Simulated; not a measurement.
## Formation energy of NaFeO2-type NaLuO₂

Computed with an electronic-structure code (plane waves, PAW, 420 eV cutoff): PBEsol, scalar-relativistic, no spin polarisation, 12×12×12 k-mesh, Gaussian smearing of 0.05 eV; PAW files: the program's generated set soft_2.

The structure was built from a prototype; whether the compound forms in it isn't claimed.

The structure is trigonal, space group R-3m (No. 166). The conventional cell has a = 3.306 Å, b = 3.306 Å, c = 16.476 Å, α = 90.00°, β = 90.00°, γ = 120.00°. Na (site symmetry -3m) is surrounded by 6 O at 2.49 Å. Lu (site symmetry -3m) is surrounded by 6 O at 2.23 Å. O (site symmetry 3m) has 3 Lu at 2.23 Å and 3 Na at 2.49 Å as nearest neighbours. (Shells end 15 % past the nearest neighbour.)

The elements were computed in their standard states (gases as isolated molecules) with the same datasets, cutoff and functional. Absolute energies hang on the potentials; compare differences alone.

Energy of the relaxed cell (4 atoms, smearing extrapolated to zero): -17215.329 eV. Elements, in eV/atom: Na -1475.868, Lu -14611.485, O -558.283.

Problem. What is the formation energy?

Solution. [-17215.329 − (1 × -1475.868 + 1 × -14611.485 + 2 × -558.283)] / 4 = -2.85 eV/atom, or -275 kJ per mole of atoms.

The value is for 0 K, without zero-point energy and without any correction for the binding of gas molecules. Uncorrected semilocal values for oxides, chalcogenides and halides often miss by tenths of an eV an atom. A negative value shows stability against the elements alone, not against other compounds or structures.

Formal charges Na⁺, Lu³⁺, O²⁻ balance and leave closed shells on every ion, so a band insulator is expected, and the gap is 3.64 eV.

Kohn–Sham gaps of semilocal functionals lie under measured ones, often by a third or more. These numbers lack spin–orbit coupling.

The PBEsol single point behind this (4 atoms in its input) took 21 s on 4 threads (processor not recorded). The program was a development build.
